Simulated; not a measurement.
**CuO: the effect of Hubbard term**

CuO:

```xyz
4
Lattice="3.1755 0.0000 0.0000 0.0000 3.1755 0.0000 0.0000 0.0000 4.6495" Properties=species:S:1:pos:R:3 pbc="T T T"
Cu    0.0000    0.0000    0.0000
Cu    1.5877    1.5877    0.0000
O     1.5877    0.0000    1.2414
O     0.0000    1.5877    3.4081
```

The cell was built by a generator and needn't be a form met in nature.

Alike in all runs:

```yaml
Program: an electronic-structure code
Task: band structure
Functional: PBE
Potentials_or_basis: built-in PAW
Cutoff: "420 eV (not typed: the program's choice for these potentials)"
k_mesh: 8 × 8 × 6
Occupations: fermi-dirac, width 0.05 eV
Spin: no spin polarisation
Path: "[[\"G\", \"X\", \"M\", \"G\", \"Z\", \"R\", \"A\", \"Z\"], [\"X\", \"R\"], [\"M\", \"A\"]]"
Points_for_each_segment_of_the_path: 14
Hubbard_projectors: ortho-atomic (the default)
Double_counting: fll (the default)
```

```tsv
Hubbard term	pressure (GPa)	largest force (eV/Å)
none	16.8	0.90
Cu d U = 1 eV	17.1	0.81
Cu d U = 2 eV	?	?
Cu d U = 3 eV	17.8	0.58
Cu d U = 4 eV	18.3	0.46
Cu d U = 5 eV	18.8	0.33
Cu d U = 6 eV	19.4	0.20
Cu d U = 8 eV	20.7	0.07
```

Q: What does the run with Hubbard term Cu d U = 2 eV give?

A: Pressure 17.4 GPa; largest force 0.70 eV/Å.

Worked out: A parabola through the other rows of the pressure, of slope 0.371 GPa per eV there, gives 17.4 GPa, against the run's 17.4. A parabola through the other rows of the largest force, of slope -0.118 eV/Å per eV there, gives 0.67 eV/Å, against the run's 0.70.

Caveats: the run has no spin polarisation; U without spin polarisation on a metal has little footing (some runs).

Wall-clock times with 4 atoms in the input: PBE band structure, 5.6 s; PBE+U band structure (7 runs), 6.3 to 7.9 s each. They ran on 2 threads of AMD EPYC 7B13 (Zen 3). Launch command: `dft run input.yaml --threads 2 --pin off --max-ram 5632MiB --backend cpu --events-out ev --progress --plain --runs-dir out`. The times give a sense of scale, and aren't a controlled comparison. The hosts were shared with other jobs. The program was a development build.
